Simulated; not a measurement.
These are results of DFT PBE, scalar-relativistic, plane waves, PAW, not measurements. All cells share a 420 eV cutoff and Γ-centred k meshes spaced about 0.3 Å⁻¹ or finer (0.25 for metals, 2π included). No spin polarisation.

Relaxed forms of As3Se2:

Cell 1.

```
As Se
1.0
     1.86563    1.07712    9.47546
    -1.86563    1.07712    9.47546
     0.00000   -2.15425    9.47546
As Se
3 2
Direct
  0.19030 0.19030 0.19030
  0.80970 0.80970 0.80970
  0.00000 0.00000 0.00000
  0.61042 0.61042 0.61042
  0.38958 0.38958 0.38958
```

Cell 2.

```
As Se
1.0
     5.65362   -1.77649    0.00000
     5.65362    1.77649    0.00000
    -2.30882    0.00000   18.41988
As Se
6 4
Direct
  0.59469 0.59469 0.87903
  0.78768 0.78768 0.96134
  0.40531 0.40531 0.12097
  0.21232 0.21232 0.03866
  0.89990 0.89990 0.46471
  0.10010 0.10010 0.53529
  0.14775 0.14775 0.79861
  0.85225 0.85225 0.20139
  0.45240 0.45240 0.38358
  0.54760 0.54760 0.61642
```

**Question.** How do gap and energy differ between these forms?

**Answer.** Gaps on the mesh: 0.64 eV for cell 2, none for cell 1. Lowest in energy is cell 2; cell 1 lies 30 meV/atom higher. The lowest form also has the widest gap. Counting Se atoms around As (those within 1.25 times the shortest such distance or 1.15 times the sum of covalent radii; a plus sign parts nearer from farther groups; the shortest distance is added where it is long for a bond; a slash parts the counts of unlike sites): cell 1 (R-3m, 22.8 Å³/atom) has As 3 from 3.3 Å/6 and As–As nets (shortest 2.54 Å); cell 2 (C2/m, 37.0 Å³/atom) has As 2/2+1 from 3.7 Å and As–As chains (shortest 2.47 Å).

Gaps are read on each cell's k mesh and can be smaller between its points; Kohn–Sham gaps at this level usually fall short of measured ones, and a small gap can close altogether. For metals, differences of a few meV/atom aren't resolved. Weakly bound directions are ill-defined at this level, which has no dispersion term (C2/m), and this can change margins and order among such cells. In R-3m an odd number of electrons in the primitive cell allows no gap without spin; a larger cell or a magnetic state could open one. Cells relaxed within their symmetry can be saddle points. Some candidate types were left out of the draw beforehand, so a known form may be missing.

Run times: of two of the runs behind this (PBE cell relaxation; inputs of 5 to 10 atoms), the shorter took 85 s of wall time and the longer 16 min, on 1 to 4 threads of AMD EPYC (Zen 3). Launch command of the longer: `dft run input.yaml --threads 1 --pin off --max-ram 2560MiB --backend cpu --events-out ev --progress --plain --runs-dir out`. The hosts were shared, so the times are rough. The program was a development build.
